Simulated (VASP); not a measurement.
# InP: excitons by G0W0 and the Bethe-Salpeter equation

InP, F-43m (no. 216), 2 atoms in the cell.

| Spin-orbit coupling | First bright excitation (eV) | Direct quasiparticle gap on the mesh (eV) | Direct Kohn-Sham gap on the mesh (eV) | Time (s) |
|---|---|---|---|---|
| no | 1.22 | 1.28 | 0.69 | 25 |
| yes | 1.18 | 1.25 | 0.66 | 153 |

Limits: The 4×4×4 mesh is coarse for a spectrum: peaks stand apart that a denser mesh merges, and ε at zero frequency comes out too high; row 1: spin-orbit coupling is left out, which can matter with atoms this heavy; bands, mesh and cutoff of the G0W0 step are small, so absolute energies aren't converged; row 1: the pairs hold 4 valence and 4 conduction bands, and what lies beyond is missing from ε; the run without spin-orbit coupling holds singlets alone, the other one triplet-like states too; the excitation given is the first strong one; on so coarse a mesh the pull between electron and hole comes out too strong, so excitations lie too far below the gap.

## Input of the first row

INCAR.step1:
```
SYSTEM = InP
  PREC = Accurate
  ENCUT = 280
  ISMEAR = 0
  SIGMA = 0.02
  EDIFF = 1E-8
  LASPH = .True.
  KPAR = 4
  LWAVE = .True.
  LCHARG = .False.
```

INCAR.step2, as INCAR.step1 but for:
```
- EDIFF = 1E-8
+ EDIFF = 1E-7
+ ALGO = Exact
+ NELM = 1
+ LOPTICS = .True.
+ ISTART = 1
+ NBANDS = 41
+ NEDOS = 2000
```

INCAR.step3:
```
SYSTEM = InP
  PREC = Accurate
  ENCUT = 280
  ISMEAR = 0
  SIGMA = 0.02
  LASPH = .True.
  KPAR = 4
  LWAVE = .True.
  LCHARG = .False.
  ALGO = EVGW0
  NELMGW = 1
  ISTART = 1
  NBANDS = 41
  ENCUTGW = 100
  NOMEGA = 96
  OMEGAMAX = 20
  NBANDSGW = 25
  PRECFOCK = Fast
```

INCAR.step4:
```
SYSTEM = InP
  PREC = Accurate
  ENCUT = 280
  ISMEAR = 0
  SIGMA = 0.02
  LASPH = .True.
  KPAR = 4
  LWAVE = .False.
  LCHARG = .False.
  ALGO = BSE
  NBANDS = 41
  NBANDSO = 4
  NBANDSV = 4
  IBSE = 2
  NBSEEIG = 4
  ENCUTGW = 100
  PRECFOCK = Fast
  ANTIRES = 0
  OMEGAMAX = 25
  CSHIFT = 0.15
  NOMEGA = 1000
  ISTART = 1
```

KPOINTS:
```
k-points
0
Gamma
  4 4 4
```

POSCAR:
```
InP
1.0
    0.0000000000      2.9305000000      2.9305000000
    2.9305000000      0.0000000000      2.9305000000
    2.9305000000      2.9305000000      0.0000000000
In P
1 1
Direct
    0.0000000000      0.0000000000      0.0000000000
    0.7500000000      0.7500000000      0.7500000000
```

Commands (each step's output is kept before the next begins):
```
cat potpaw_PBE.64/In_d_GW/POTCAR potpaw_PBE.64/P_GW/POTCAR > POTCAR
cp INCAR.step1 INCAR
mpirun -np 4 vasp_std > vasp.out
cp INCAR.step2 INCAR
mpirun -np 4 vasp_std > vasp.out
cp INCAR.step3 INCAR
mpirun -np 4 vasp_std > vasp.out
cp INCAR.step4 INCAR
mpirun -np 4 vasp_std > vasp.out
```

VASP 6.6.1 took 25 s on 4 cores (Intel Xeon 6975P-C (Granite Rapids)), a shared host.
